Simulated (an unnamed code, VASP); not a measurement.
MgO2 in VASP and in the unnamed code

```
CELL_PARAMETERS angstrom
-1.97109 1.97109 2.31355
1.97109 -1.97109 2.31355
1.97109 1.97109 -2.31355
ATOMIC_POSITIONS crystal
Mg 0.25000 0.25000 0.00000
Mg 0.75000 0.75000 0.00000
O 0.12448 0.62448 0.74896
O 0.62448 0.87552 0.50000
O 0.87552 0.37552 0.25104
O 0.37552 0.12448 0.50000
```

The cell was built by a generator and needn't be a form met in nature.

Alike in both runs: functional PBE; k mesh 8 × 8 × 8; occupations gaussian, width 0.02 eV; no spin polarisation.

The unnamed code relaxed the structure, and its values are those at the end. VASP's run is a single point on that final structure, the one shown.

|  | VASP | unnamed code |
| --- | --- | --- |
| version | VASP 6.6.1 | unnamed code |
| potentials or method | VASP PAW PBE potentials, release 64 (Mg, O) | scalar-relativistic, plane waves, norm-conserving pseudopotentials |
| plane-wave cutoff (eV) | 520 | 1240 |
| valence electrons in the cell | 28 | 44 |

VASP gave:

| Property | Result |
| --- | --- |
| gap on the k mesh at the Fermi level (eV) | 3.99 |
| least direct gap on the mesh (eV) | 5.02 |
| rms of the force components (eV/Å) | 0.099 |

Which values does the unnamed code return?

gap on the k mesh at the Fermi level (eV): 3.95; least direct gap on the mesh (eV): 4.96; rms of the force components (eV/Å): 0.001.

With one functional, cell and mesh, what is left measures potentials, basis and numerics. The two sets of potentials don't hold the same shells in valence.

 A k mesh can miss the band edges. PBE gaps usually lie below the measured ones, often by a third to a half.

How long it took:

- unnamed code: 71 s of wall time on 1 thread of an Intel Xeon at 2.5 GHz (Skylake/Cascade Lake), started by `dft run input.yaml --threads 1 --pin off --max-ram 3072MiB --backend cpu --events-out ev --progress --plain --runs-dir out`.

Each run was timed once on a shared host, so it is rough. The unnamed code's time covers its whole relaxation, of 3 steps. The unnamed code was a development build.
